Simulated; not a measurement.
# A trial form of Mg3CdSe4

These are results of DFT PBE, scalar-relativistic, plane waves, PAW, not measurements. Cutoff 420 eV, Gaussian smearing, Γ-centred meshes. Cell and atoms relax first on a coarse mesh, the cell is then made exact in the group found at 0.06 to 0.08 Å, and last on a converged mesh; the steps can't lower the symmetry of their start. No spin polarisation.

The guess for Mg3CdSe4 was proposed by analogy with related compounds (I-42m, No. 121). Its size is a guess.

```xyz
8
Lattice="-2.9650 2.9650 5.9300 2.9650 -2.9650 5.9300 2.9650 2.9650 -5.9300" Properties=species:S:1:pos:R:3 pbc="T T T"
Mg    0.0000    2.9650    2.9650
Mg    2.9650    0.0000    2.9650
Mg    0.0000    0.0000    5.9300
Cd    0.0000    0.0000    0.0000
Se    1.4825    1.4825   -1.4825
Se    1.4825    1.4825    4.4475
Se   -1.4825    1.4825    7.4125
Se    1.4825   -1.4825    7.4125
```

Formation energies are uncorrected and refer to the elements' standard structures at the same level.

Question: Where does the relaxation end?

Answer: The symmetry stays I-42m (No. 121). The volume per atom grows by 5.8 %, from 26.1 to 27.6 Å³. The shortest distance goes from 2.57 Å (Cd–Se and Mg–Se) to 2.59 Å (Mg–Se). Conventional cell: a = 6.044 Å, c = 12.083 Å. Around Mg on a site of symmetry -4 lie 4 Se at 2.60 Å; Mg on a site of symmetry -42m has 4 Se at 2.59 Å; around Cd lie 4 Se at 2.68 Å; Se is surrounded by 3 Mg at 2.59–2.60 Å and 1 Cd at 2.68 Å.

```cif
data_structure
_symmetry_space_group_name_H-M 'I-42m'
_symmetry_Int_Tables_number 121
_cell_length_a 6.0439
_cell_length_b 6.0439
_cell_length_c 12.0835
_cell_angle_alpha 90.000
_cell_angle_beta 90.000
_cell_angle_gamma 90.000
_cell_volume 441.39
loop_
_atom_site_label
_atom_site_type_symbol
_atom_site_symmetry_multiplicity
_atom_site_Wyckoff_symbol
_atom_site_fract_x
_atom_site_fract_y
_atom_site_fract_z
_atom_site_occupancy
Mg1 Mg 4 d 0.00000 0.50000 0.25000 1
Mg2 Mg 2 b 0.50000 0.50000 0.00000 1
Cd1 Cd 2 a 0.00000 0.00000 0.00000 1
Se1 Se 8 i 0.75635 0.75635 0.37210 1
```

Question: Give its energy and gap.

Answer: The energy over the elements is −1.099 eV/atom. The gap on the 6×6×6 mesh of the 8-atom cell is 1.97 eV.

It lies below the elements, which doesn't yet make it stable against other compounds or structures.

The last run used Gaussian smearing of 0.02 eV. Kohn–Sham gaps at this level usually fall short of measured ones. The reference form of Se is held partly by dispersion forces, which this level lacks. A later test with randomly moved atoms came back to the same energy, though modes that don't fit the test's cell weren't probed.

Time and hardware: of two of the runs behind this (PBE cell relaxation; inputs of 8 atoms), the shorter took 21 s of wall time and the longer 82 s, on one thread of Intel Xeon Platinum 8559C (Emerald Rapids). Launch command: `dft run input.yaml --threads 1 --pin off --max-ram 2560MiB --backend cpu --events-out ev --progress --plain --runs-dir out`. The hosts were shared, and the program was a development build.
